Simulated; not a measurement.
# BaCr2As2 (I4/mmm): equation of state

The task here is to estimate one member of a computed series from the others.

Method: DFT PBE, scalar-relativistic, plane waves, PAW.

These runs use a low cutoff (300 eV) and a coarse mesh on purpose, to show what cheap settings give: their numbers aren't properties of the material.

## Starting point

The structure is tetragonal, space group I4/mmm (No. 139). Conventional cell: a = 4.117 Å, b = 4.117 Å, c = 12.960 Å, α = 90.00°, β = 90.00°, γ = 90.00°. Ba (site symmetry 4/mmm) is surrounded by 8 As at 3.44 Å and 8 Cr at 3.84 Å. Cr (site symmetry -4m2) has 4 As at 2.49 Å as nearest neighbours. As (site symmetry 4mm) is surrounded by 4 Cr at 2.49 Å and 4 Ba at 3.44 Å.

As a file:

```cif
data_structure
_symmetry_space_group_name_H-M 'P 1'
_symmetry_Int_Tables_number 1
_cell_length_a 4.1172
_cell_length_b 4.1172
_cell_length_c 12.9600
_cell_angle_alpha 90.000
_cell_angle_beta 90.000
_cell_angle_gamma 90.000
_cell_volume 219.69
loop_
_atom_site_label
_atom_site_type_symbol
_atom_site_fract_x
_atom_site_fract_y
_atom_site_fract_z
_atom_site_occupancy
Ba1 Ba 0.00000 0.00000 0.00000 1
Cr1 Cr 0.00000 0.50000 0.25000 1
Cr2 Cr 0.50000 0.00000 0.25000 1
As1 As 0.00000 0.00000 0.35870 1
As2 As 0.00000 0.00000 0.64130 1
Ba2 Ba 0.50000 0.50000 0.50000 1
Cr3 Cr 0.50000 0.00000 0.75000 1
Cr4 Cr 0.00000 0.50000 0.75000 1
As3 As 0.50000 0.50000 0.85870 1
As4 As 0.50000 0.50000 0.14130 1
```

An earlier run at PBE left this cell at 21.969 Å³/atom and 0.01 GPa (4×4×2 mesh). The large moments point both ways and cancel.

Volume factors to run: 0.980, 1.020, 0.960, 1.040.

Set-up of the first run:

The input, input.yaml:

```yaml
crystal:
  lattice:
    - [4.0895827196, 0.0, 0.0]
    - [0.0, 4.0895827196, 0.0]
    - [0.0, 0.0, 12.8730406859]
  atoms:
    - { symbol: Ba, position: [0.0, 0.0, 0.0] }
    - { symbol: Cr, position: [0.0, 0.5, 0.25], spin: 2.88 }
    - { symbol: Cr, position: [0.5, 0.0, 0.25], spin: -2.88 }
    - { symbol: As, position: [0.0, 0.0, 0.3587014158] }
    - { symbol: As, position: [0.0, 0.0, 0.6412985842] }
    - { symbol: Ba, position: [0.5, 0.5, 0.5] }
    - { symbol: Cr, position: [0.5, 1.0, 0.75], spin: -2.88 }
    - { symbol: Cr, position: [1.0, 0.5, 0.75], spin: 2.88 }
    - { symbol: As, position: [0.5, 0.5, 0.8587014158] }
    - { symbol: As, position: [0.5, 0.5, 1.1412985842] }
basis:
  ecutwfc: 300
  ecutrho_ratio: 4
kpoints:
  mp_grid: { grid: [4, 4, 2] }
hamiltonian:
  xc: pbe
scf:
  occupations: { method: gaussian, width: 0.05 }
output:
  forces: true
  stress: true
  eigenvalues: true
  populations: true
magnetization:
  spin_polarized: true
relax:
  f_tol: 0.01
  max_steps: 40
  cell: { stress_tol: 0.1, fix: [volume] }
```

On the command line:

```sh
$ dft run input.yaml --threads 2 --pin off --max-ram 5120MiB --backend cpu --events-out ev --progress --plain --runs-dir out
```

Among the steps run: Scaling the volume by 0.980; Scaling the volume by 1.020; Scaling the volume by 0.960; Scaling the volume by 1.040.

One table of the session follows, with a row left open; its other results are not shown here.

It belongs to the step «Energy and pressure against volume». 

```
volume (Å³/atom)  energy (meV/atom)  pressure (GPa)  moment of atom 2 (μB)
          21.090               6.61            2.10                   2.47
          21.530               2.85            1.00                   2.56
          21.969               0.00            0.01                   2.62
          22.409                  ?               ?                      ?
          22.848               3.73           -1.75                   2.73
```

Estimate the missing values for volume (Å³/atom) = 22.409.

Worked estimate for «energy (meV/atom)». A straight line through the neighbours (21.969, 0.00) and (22.848, 3.73) gives 0.00 + (3.73 − 0.00) × (22.409 − 21.969) / (22.848 − 21.969) = 1.87; a parabola fitted to 3 rows on both sides gives 0.29.

**Answer.** energy (meV/atom): 0.73; pressure (GPa): -0.88; moment of atom 2 (μB): 2.67. In «energy (meV/atom)» the line misses by +1.14 and the parabola by -0.44.

Caveats from the session: Warnings in the runs' records: cutoff below recommended, stability check not made.

Timing: 5 of the runs behind this (inputs of 10 atoms) took 2.4 to 4.1 min of wall time each (median 3.5 min), on 2 threads of AMD EPYC (Zen 3). The hosts were shared, and the program was a development build.
